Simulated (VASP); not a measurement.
Set up this calculation in VASP 6.6.1, as the native input.

- Task: single point
- Functional: PBE
- Dispersion: D4
- Potentials or basis: VASP PAW PBE potentials, release 64 (C, O, H)
- Cutoff: 400 eV
- k mesh: 1 × 1 × 1
- Occupations: gaussian, width 0.01 eV
- Spin: no spin polarisation
- Further INCAR settings: ALGO = Normal; EDIFF = 1e-07; NBANDS = 14; ISYM = 0

The structure of COH2 lies in POSCAR:

```
H2CO                                    
1.0
   12.4947659882      0.0000000000      0.0000000000
    0.0000000000     12.9947659882      0.0000000000
    0.0000000000      0.0000000000     13.4947659882
  C               O               H             
     1     1     2
Selective dynamics
Direct
     0.5000190503999988    0.5037871195999983    0.5000098304999980   F   F   F
     0.5280834451117153    0.4155268171665636    0.5141175711107232   T   T   T
     0.5509629685625361    0.5707094188210559    0.5219025625498975   T   T   T
     0.4217435266881632    0.5227968060249758    0.4643869069497455   T   T   T
```

These files were run (other wordings do the same):

INCAR

```
PREC     = Accurate       # precision mode
ENCUT    = 400            # plane-wave cutoff, eV
EDIFF    = 1E-7           # SCF threshold, eV
ISMEAR   = 0              # smearing method
SIGMA    = 0.01           # smearing width, eV
LREAL    = False          # projectors in reciprocal space
LASPH    = True           # aspherical terms in the spheres
NELM     = 100            # most SCF steps
ALGO     = Normal         # electronic algorithm
ISIF     = 2              # what is computed and relaxed
LWAVE    = False          # write WAVECAR
LCHARG   = False          # write CHGCAR
GGA      = PE             # functional
IVDW     = 13             # dispersion correction
NBANDS   = 14             # bands
ISYM     = 0
```

KPOINTS

```
regular mesh
0
Gamma
  1 1 1
```

Potentials or basis: VASP PAW PBE potentials, release 64 (C, O, H).

The run is started by

```sh
$ cat potpaw_PBE.64/C/POTCAR potpaw_PBE.64/O/POTCAR potpaw_PBE.64/H/POTCAR > POTCAR
$ mpirun -np 4 vasp_gam > vasp.out
```

Results of the run:

| Item | Value |
| --- | --- |
| Largest force | 0.027 eV/Å |
| Gap between the frontier levels | 3.52 eV |
| Dispersion energy per atom | -0.006 eV |

Caveat: the standard files for N, O and F lose accuracy on very short bonds.

It took 25 s on 4 MPI ranks on AMD EPYC 9R45 (Zen 5), with other jobs on the host, peak memory 0.41 GiB a rank.
